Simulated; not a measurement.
A trial cell of Mg2ZnO3, before relaxation:

```
Mg Zn O
1.0
     3.29435    0.00000    0.00000
    -1.64718    2.85299    0.00000
     0.00000    0.00000    8.06949
Mg Zn O
2 1 3
Direct
  0.66667 0.33333 0.33333
  0.33333 0.66667 0.66667
  0.00000 0.00000 0.00000
  0.66667 0.33333 0.08333
  0.33333 0.66667 0.41667
  0.00000 0.00000 0.75000
```

Theory: DFT PBE, scalar-relativistic, plane waves, PAW. Cutoff 420 eV, Gaussian smearing, Γ-centred meshes. Cell and atoms relax on a converged mesh. The steps can't lower the symmetry of their start. No spin polarisation.

A guess keeps its type if space group and coordination stay and the shape of the cell changes little (axis ratios within about 15 %, angles within 6°); the volume may change.

Question: Will the relaxed cell still be of the starting type?

Answer: It keeps its type. The symmetry stays P3m1 (No. 156). The volume per atom shrinks by 3.0 %, from 12.6 to 12.3 Å³. The shortest distance goes from 2.02 Å (Mg–O and Zn–O) to 1.99 Å (Mg–O). The ratio c/a of the conventional cell changes by a factor of 1.00. Counting neighbours within 15 % of an atom's shortest distance, the start has Mg 4, O 4, Zn 4 and the end Mg 4, O 4, Zn 4.

The last run used a 12×12×4 mesh (in the run's order of axes) for its 6-atom cell and Gaussian smearing of 0.02 eV. Symmetry constrained the relaxation, so the result can be a saddle point. Another cell of Mg2ZnO3 relaxed alike, in I4/mmm, lies 15 meV/atom lower, so this cell isn't the stable form at this level.

Wall-clock times with 6 atoms in the input, where recorded: PBE single point, 1.3 s; PBE cell relaxation (2 runs), 18 to 47 s each. They ran on one thread of Intel Xeon 6975P-C (Granite Rapids). Launch command: `dft run input.yaml --threads 1 --pin off --max-ram 2560MiB --backend cpu --events-out ev --progress --plain --runs-dir out`. This isn't a like-for-like benchmark. The hosts were shared with other jobs. The program was a development build.
